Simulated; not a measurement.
Computed with DFT PBE, scalar-relativistic, plane waves, PAW. All cells share a 420 eV cutoff and Γ-centred k meshes spaced at most about 0.3 Å⁻¹ (about 0.25 or finer for metals, 2π included). No spin polarisation.

These are static total energies at zero pressure.

Two forms of AlB₃P₄ were relaxed alike.

1.

```yaml
crystal:
  lattice:
    - [1.67681, 0.96811, 11.31418]
    - [-1.67681, 0.96811, 11.31418]
    - [0.00000, -1.93622, 11.31418]
  atoms:
    - { symbol: Al, position: [0.99814, 0.99814, 0.99814] }
    - { symbol: B, position: [0.75573, 0.75573, 0.75573] }
    - { symbol: B, position: [0.24239, 0.24239, 0.24239] }
    - { symbol: B, position: [0.49893, 0.49893, 0.49893] }
    - { symbol: P, position: [0.69757, 0.69757, 0.69757] }
    - { symbol: P, position: [0.44078, 0.44078, 0.44078] }
    - { symbol: P, position: [0.92774, 0.92774, 0.92774] }
    - { symbol: P, position: [0.18423, 0.18423, 0.18423] }
```

2.

```yaml
crystal:
  lattice:
    - [-2.40496, 2.40496, 4.77999]
    - [2.40496, -2.40496, 4.77999]
    - [2.40496, 2.40496, -4.77999]
  atoms:
    - { symbol: Al, position: [0.00000, 0.00000, 0.00000] }
    - { symbol: B, position: [0.50000, 0.50000, 0.00000] }
    - { symbol: B, position: [0.75000, 0.25000, 0.50000] }
    - { symbol: B, position: [0.25000, 0.75000, 0.50000] }
    - { symbol: P, position: [0.14268, 0.58822, 0.00000] }
    - { symbol: P, position: [0.58822, 0.14268, 0.00000] }
    - { symbol: P, position: [0.85732, 0.85732, 0.44554] }
    - { symbol: P, position: [0.41178, 0.41178, 0.55446] }
```

**Question.** Which is lower in energy, and by how much?

**Answer.** Cell 2 is lower, by 16 meV/atom. Cell 1 has Al and B ordered on zinc blende sites, space group R3m (No. 160), 13.8 Å³/atom and no gap on its mesh; cell 2 has Al and B ordered on zinc blende sites, space group I-42m (No. 121), 13.8 Å³/atom and a gap of 0.92 eV. In cell 1, Al has 3 P at 2.23 Å and 1 P at 2.39 Å; B on its first site has 4 P at 1.97–2.03 Å; P on its first site is surrounded by 1 B at 1.97 Å and 3 Al at 2.23 Å; 5 more sites not described. In cell 2, around Al lie 4 P at 2.28 Å; around B on a site of symmetry -42m lie 4 P at 1.99 Å; P has 3 B at 1.99–2.04 Å and 1 Al at 2.28 Å; 1 more site not described. Both come from invented guesses. The lowest form computed isn't among them: it has Al and B ordered on zinc blende sites, space group P-4m2 (No. 115), 13.8 Å³/atom and lies 21 meV/atom below the best shown.

For metals, differences of a few meV/atom aren't resolved. Kohn–Sham gaps at this level usually fall short of measured ones. Cells relaxed within their symmetry can be saddle points. Some structure types and database cells were kept out of the candidates from the start, so a known form may be missing.
